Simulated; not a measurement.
The system is AlCl.

```
Al Cl
1.0
     0.00000    2.84863    2.84863
     2.84863    0.00000    2.84863
     2.84863    2.84863    0.00000
Al Cl
1 1
Direct
  0.50000 0.50000 0.50000
  0.00000 0.00000 0.00000
```

The cell was built by a generator and needn't be a form met in nature.

```yaml
Program: an electronic-structure code
Task: relaxation of cell and atoms
Functional: revPBE
Potentials_or_basis: built-in PAW
Cutoff: "420 eV (not typed: the program's choice for these potentials)"
k_mesh: 8 × 8 × 8
Occupations: fermi-dirac, width 0.05 eV
Spin: no spin polarisation
```

At the start: volume 23.12 Å³/atom.

Problem. How do energy, volume and symmetry change on relaxing?

Solution. It ends after 6 steps and the volume is 29.68 Å³/atom (+28.4 %); space group Fm-3m (No. 225, to 0.05 Å).

Step by step:
```
step  energy change (eV)  largest force (eV/Å)  volume (Å³)
   1              0.0000                0.0000        46.23
   2             -0.1931                0.0000        53.33
   3             -0.2318                0.0000        57.99
   4             -0.2335                0.0000        59.17
   5             -0.2336                0.0000        59.35
   6             -0.2353                0.0000        59.35
```

Final structure:
```
Al Cl
1.0
     0.00000    3.09605    3.09605
     3.09605    0.00000    3.09605
     3.09605    3.09605    0.00000
Al Cl
1 1
Direct
  0.50000 0.50000 0.50000
  0.00000 0.00000 0.00000
```

Caveat: the volume moved by over 15 %; the plane-wave basis is chosen anew once the cell has moved, so the energies of steps on either side of that aren't comparable; the PAW data sets come from PBE, with cores solved anew for the run's functional, which leaves a small shift of forces and pressure.

Timing: the revPBE cell relaxation behind this (2 atoms in its input) needed 3.8 s of wall time on 2 threads of Arm Neoverse V1, with a peak memory of 0.3 GiB. Command: `dft run input.yaml --threads 2 --pin off --max-ram 5632MiB --backend cpu --events-out ev --progress --plain --runs-dir out`. The host was shared, and the program was a development build.
